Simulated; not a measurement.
Method: DFT PBE, scalar-relativistic, plane waves, PAW. All cells share a 420 eV cutoff and Γ-centred k meshes spaced at most about 0.3 Å⁻¹ (about 0.25 or finer for metals, 2π included). No spin polarisation.

Temperature and zero-point effects are left out.

Compare these two cells of Mg2Si3N, each relaxed at this level.

A.

```
Mg Si N
1.0
     3.21795    0.00000    0.00000
    -1.60897    2.78682    0.00000
     0.00000    0.00000   10.20852
Mg Si N
2 3 1
Direct
  0.66667 0.33333 0.89848
  0.33333 0.66667 0.10152
  0.33333 0.66667 0.66255
  0.00000 0.00000 0.50000
  0.66667 0.33333 0.33745
  0.00000 0.00000 0.00000
```

B.

```
Mg Si N
1.0
     3.25096    0.00000    0.00000
    -1.62548    2.81541    0.00000
     0.00000    0.00000   10.57961
Mg Si N
2 3 1
Direct
  0.66667 0.33333 0.90546
  0.33333 0.66667 0.10153
  0.66667 0.33333 0.32801
  0.00000 0.00000 0.46207
  0.00000 0.00000 0.68430
  0.00000 0.00000 0.00363
```

**Question.** Which is lower in energy, and by how much?

**Answer.** A is lower, by 47 meV/atom. A has space group P-3m1 (No. 164), 15.3 Å³/atom and no gap on its mesh; B has space group P3m1 (No. 156), 16.1 Å³/atom and no gap. Counting Mg or Si atoms around N (for each partner element, those within 1.25 times its shortest distance or 1.15 times the sum of covalent radii, where it is the nearest in units of that sum or under 1.3), A and B both have N 6. A and B both hold Si–Si nets. The denser one is the lower, and pressure would at first widen the difference. Both come from invented guesses.

Cells relaxed within their symmetry can be saddle points.
